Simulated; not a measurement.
Start of a relaxation of Si7P:

```xyz
8
Lattice="5.4200 0.0000 0.0000 0.0000 5.4200 0.0000 0.0000 0.0000 5.4200" Properties=species:S:1:pos:R:3 pbc="T T T"
Si    0.0000    2.7100    2.7100
Si    4.0650    4.0650    1.3550
Si    2.7100    0.0000    2.7100
Si    4.0650    1.3550    4.0650
Si    2.7100    2.7100    0.0000
Si    1.3550    4.0650    4.0650
Si    1.3550    1.3550    1.3550
P     0.0000    0.0000    0.0000
```

Method: DFT PBE, scalar-relativistic, plane waves, PAW. Cutoff 420 eV, Gaussian smearing, Γ-centred meshes. Cell and atoms relax first on a coarse mesh, the cell is then made exact in the group found at 0.06 to 0.08 Å, and last on a converged mesh; the steps can't lower the symmetry of their start. No spin polarisation.

A guess keeps its type if space group and coordination stay and the shape of the cell changes little (axis ratios within about 15 %, angles within 6°); the volume may change.

Problem. Will the relaxed cell still be of the starting type?

Solution. It keeps its type. The symmetry stays P-43m (No. 215). The volume per atom grows by 0.5 %, from 19.9 to 20.0 Å³. The shortest distance goes from 2.35 Å (Si–P and Si–Si) to 2.35 Å (Si–Si). Counting neighbours within 15 % of an atom's shortest distance, the start has P 4, Si 4 and the end P 4, Si 4.

The last run used a 6×6×6 mesh for its 8-atom cell and Gaussian smearing of 0.10 eV. The cell is a metal run without spin; a magnetic state may lie lower. A later test with randomly moved atoms came back to the same energy, though modes that don't fit the test's cell weren't probed. Another cell of the same search, in P-3m1, lies 41 meV/atom lower, so this cell isn't the stable form at this level.

Time and hardware: 3 of the runs behind this (PBE cell relaxation; inputs of 8 to 16 atoms) took 3.9 to 43 s of wall time each, on one thread of Intel Xeon Platinum 8488C (Sapphire Rapids). Launch command: `dft run input.yaml --threads 1 --pin off --max-ram 2560MiB --backend cpu --events-out ev --progress --plain --runs-dir out`. The hosts were shared with other jobs. The program was a development build.
